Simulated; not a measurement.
Method: DFT PBE, scalar-relativistic, plane waves, PAW. All cells share a 420 eV cutoff and Γ-centred k meshes spaced at most about 0.3 Å⁻¹ (about 0.25 or finer for metals, 2π included). No spin polarisation.

All energies are static (0 K, no zero-point motion).

Problem. Order these relaxed structures of Si4Ge2Ru by energy, lowest first, with the energy over the lowest of them.
A.

```
Si Ge Ru
1.0
     3.91251   -2.84211    0.00000
     3.91251    2.84211    0.00000
     0.00000    0.00000    9.93937
Si Ge Ru
8 4 2
Direct
  0.03774 0.96226 0.38081
  0.03774 0.96226 0.11919
  0.96226 0.03774 0.61919
  0.96226 0.03774 0.88081
  0.42120 0.95620 0.75000
  0.04380 0.57880 0.75000
  0.95620 0.42120 0.25000
  0.57880 0.04380 0.25000
  0.67783 0.67783 0.50000
  0.67783 0.67783 0.00000
  0.32217 0.32217 0.50000
  0.32217 0.32217 0.00000
  0.39905 0.60094 0.25000
  0.60094 0.39905 0.75000
```

B.

```
Si Ge Ru
1.0
     3.55014   -4.09503    0.00000
     3.55014    4.09503    0.00000
     0.00000    0.00000    7.74301
Si Ge Ru
8 4 2
Direct
  0.18053 0.81947 0.47785
  0.18053 0.81947 0.02215
  0.81947 0.18053 0.52215
  0.81947 0.18053 0.97785
  0.70716 0.70716 0.50000
  0.70716 0.70716 0.00000
  0.29284 0.29284 0.50000
  0.29284 0.29284 0.00000
  0.47208 0.92148 0.75000
  0.07852 0.52792 0.75000
  0.92148 0.47208 0.25000
  0.52792 0.07852 0.25000
  0.39518 0.60482 0.25000
  0.60482 0.39518 0.75000
```

C.

```
Si Ge Ru
1.0
     3.99284   -3.96999    0.00000
     3.99284    3.96999    0.00000
     0.00000    0.00000    7.23674
Si Ge Ru
8 4 2
Direct
  0.47532 0.05850 0.75000
  0.94150 0.52468 0.75000
  0.05850 0.47532 0.25000
  0.52468 0.94150 0.25000
  0.66160 0.66160 0.50000
  0.66160 0.66160 0.00000
  0.33840 0.33840 0.50000
  0.33840 0.33840 0.00000
  0.16035 0.83965 0.47304
  0.16035 0.83965 0.02696
  0.83965 0.16035 0.52696
  0.83965 0.16035 0.97304
  0.64517 0.35483 0.25000
  0.35483 0.64517 0.75000
```

Solution. C (0 meV/atom), B (60 meV/atom), A (85 meV/atom). Forms: C Cmcm; B Cmcm; A Cmcm. Counting Ge or Si atoms around Ru (for each partner element, those within 1.25 times its shortest distance or 1.15 times the sum of covalent radii, where it is the nearest in units of that sum or under 1.3; a plus sign parts groups by distance over the sum of covalent radii): C has Ru 8; B has Ru 8+2; A has Ru 10. C holds Si–Si chains (shortest 2.52 Å) and Ge–Ge pairs (shortest 2.58 Å); A holds Si–Si chains (shortest 2.41 Å) (bonds between like non-metal atoms; other contacts aren't counted). All come from invented guesses. Even the lowest of the cells shown lies +0.05 eV/atom against the elements.

The k mesh leaves some 4 meV/atom of noise in the energy of each metallic cell. Cells relaxed within their symmetry can be saddle points. Some candidate types were left out of the draw beforehand, so a known form may be missing.
